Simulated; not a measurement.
# Calculated electric field gradients for LiNbO₃ at a changed volume

The cell is an entry of the Crystallography Open Database (COD), relaxed with PBE at fixed cell and then changed (volume scaled by 1.04, ions relaxed).

```
CELL_PARAMETERS angstrom
2.64029 1.52437 4.84830
-2.64029 1.52437 4.84830
0.00000 -3.04875 4.84830
ATOMIC_POSITIONS crystal
Li 0.35747 0.35747 0.35747
Li 0.64253 0.64253 0.64253
Nb 0.14455 0.14455 0.14455
Nb 0.85545 0.85545 0.85545
O 0.56308 0.95714 0.21001
O 0.21001 0.56308 0.95714
O 0.95714 0.21001 0.56308
O 0.43692 0.04286 0.78999
O 0.78999 0.43692 0.04286
O 0.04286 0.78999 0.43692
```

Atoms are numbered from 1 in the order listed; like atoms form one site, named after its first atom.

Level of theory: DFT, PBE, plane waves and PAW, scalar-relativistic, 420 eV cutoff, Γ-centred 7×7×7 k-points, Fermi–Dirac smearing 0.02 eV.

V_zz is the principal component of the electric field gradient with the largest magnitude, η = (V_xx − V_yy)/V_zz and C_Q = eQV_zz/h. Directions are in the Cartesian axes of the cell vectors above, for the atom listed; none is given where the gradient is under 0.02 or η is above 0.95.

| site | first atom | first shell | V_zz (10²¹ V/m²) | η | direction of V_zz (x, y, z) |
| --- | --- | --- | --- | --- | --- |
| Li | 1 | 6 O at 2.19–2.31 Å | 0.040 | 0.00 | 0.00 0.00 1.00 |
| Nb | 3 | 6 O at 1.90–2.16 Å | 7.58 | 0.00 | 0.00 0.00 1.00 |
| O | 5 | 2 Nb at 1.90–2.16 Å, 2 Li at 2.19–2.31 Å | 1.68 | 0.80 | 0.65 -0.28 0.70 |

An axis of threefold or higher order runs through Li and Nb, so V_zz lies along it and η is zero.

Without spin–orbit coupling (the program notes it for Nb) the gradients can shift by some per cent, and by up to a factor of two, as the program warns.

Time and hardware: the run behind this (10 atoms in its input) took 13 s on 4 threads of Intel Xeon Platinum 8488C (Sapphire Rapids), with a peak memory of 0.66 GiB. Launch command: `dft run input.yaml --threads 4 --pin off --max-ram 8192MiB --backend cpu --events-out ev --progress --plain --runs-dir out`. The host was shared with other jobs. The program was a development build.
